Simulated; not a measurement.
Method: DFT PBE, scalar-relativistic, plane waves, PAW. All cells share a 420 eV cutoff and Γ-centred k meshes spaced about 0.3 Å⁻¹ or finer (0.25 for metals, 2π included). No spin polarisation in the final relaxations.

All energies are static (0 K, no zero-point motion). All come from trial cells, and lower structures may exist.

Question: Which of these relaxed structures of Ca3TlRh is the lowest in energy?
A.

```cif
data_structure
_symmetry_space_group_name_H-M 'Pm-3m'
_symmetry_Int_Tables_number 221
_cell_length_a 5.4798
_cell_length_b 5.4798
_cell_length_c 5.4798
_cell_angle_alpha 90.000
_cell_angle_beta 90.000
_cell_angle_gamma 90.000
_cell_volume 164.55
loop_
_atom_site_label
_atom_site_type_symbol
_atom_site_symmetry_multiplicity
_atom_site_Wyckoff_symbol
_atom_site_fract_x
_atom_site_fract_y
_atom_site_fract_z
_atom_site_occupancy
Ca1 Ca 3 d 0.50000 0.00000 0.00000 1
Tl1 Tl 1 b 0.50000 0.50000 0.50000 1
Rh1 Rh 1 a 0.00000 0.00000 0.00000 1
```

B.

```cif
data_structure
_symmetry_space_group_name_H-M 'P6_3/mmc'
_symmetry_Int_Tables_number 194
_cell_length_a 7.8545
_cell_length_b 7.8545
_cell_length_c 5.6685
_cell_angle_alpha 90.000
_cell_angle_beta 90.000
_cell_angle_gamma 120.000
_cell_volume 302.85
loop_
_atom_site_label
_atom_site_type_symbol
_atom_site_symmetry_multiplicity
_atom_site_Wyckoff_symbol
_atom_site_fract_x
_atom_site_fract_y
_atom_site_fract_z
_atom_site_occupancy
Ca1 Ca 6 h 0.82318 0.64637 0.75000 1
Tl1 Tl 2 d 0.66667 0.33333 0.25000 1
Rh1 Rh 2 a 0.00000 0.00000 0.00000 1
```

C.

```cif
data_structure
_symmetry_space_group_name_H-M 'P4mm'
_symmetry_Int_Tables_number 99
_cell_length_a 4.7973
_cell_length_b 4.7973
_cell_length_c 6.5763
_cell_angle_alpha 90.000
_cell_angle_beta 90.000
_cell_angle_gamma 90.000
_cell_volume 151.34
loop_
_atom_site_label
_atom_site_type_symbol
_atom_site_symmetry_multiplicity
_atom_site_Wyckoff_symbol
_atom_site_fract_x
_atom_site_fract_y
_atom_site_fract_z
_atom_site_occupancy
Ca1 Ca 2 c 0.50000 0.00000 0.38659 1
Ca2 Ca 1 b 0.50000 0.50000 0.82939 1
Tl1 Tl 1 a 0.00000 0.00000 0.02400 1
Rh1 Rh 1 a 0.00000 0.00000 0.61982 1
```

D.

```cif
data_structure
_symmetry_space_group_name_H-M 'P-1'
_symmetry_Int_Tables_number 2
_cell_length_a 4.4348
_cell_length_b 5.9204
_cell_length_c 6.5232
_cell_angle_alpha 101.314
_cell_angle_beta 109.020
_cell_angle_gamma 106.445
_cell_volume 147.23
loop_
_atom_site_label
_atom_site_type_symbol
_atom_site_symmetry_multiplicity
_atom_site_Wyckoff_symbol
_atom_site_fract_x
_atom_site_fract_y
_atom_site_fract_z
_atom_site_occupancy
Ca1 Ca 2 i 0.29738 0.92839 0.19489 1
Ca2 Ca 1 g 0.00000 0.50000 0.50000 1
Tl1 Tl 1 e 0.50000 0.50000 0.00000 1
Rh1 Rh 1 b 0.00000 0.00000 0.50000 1
```

Answer: B. It has space group P6_3/mmc (No. 194); the next, A, with the antiperovskite type, space group Pm-3m (No. 221), lies 62 meV/atom higher. Counting all near atoms (those within 1.25 times the shortest distance at each site; a plus sign parts nearer from farther groups), the lowest has Ca 2, Tl 6+6, Rh 8 and the next has Ca 2, Tl 12+8, Rh 6.

The k mesh leaves some 4 meV/atom of noise in the energy of each metallic cell. These runs have no spin–orbit coupling, which can matter for Tl. With atoms moved at random, P6_3/mmc (by 33 meV/atom) fell into a lower structure. Without a clear test, and held by symmetry: Pm-3m, P-1 and P4mm. Some candidate types were left out of the draw beforehand, so a known form may be missing.

Run times: 8 of the runs behind this (PBE cell relaxation; inputs of 5 to 10 atoms) needed 15 s to 8 min of wall time each (median 2.2 min), on one thread of Intel Xeon at 2.7 GHz. Launch command: `dft run input.yaml --threads 1 --pin off --max-ram 2560MiB --backend cpu --events-out ev --progress --plain --runs-dir out`. The hosts were shared with other jobs. The program was a development build.
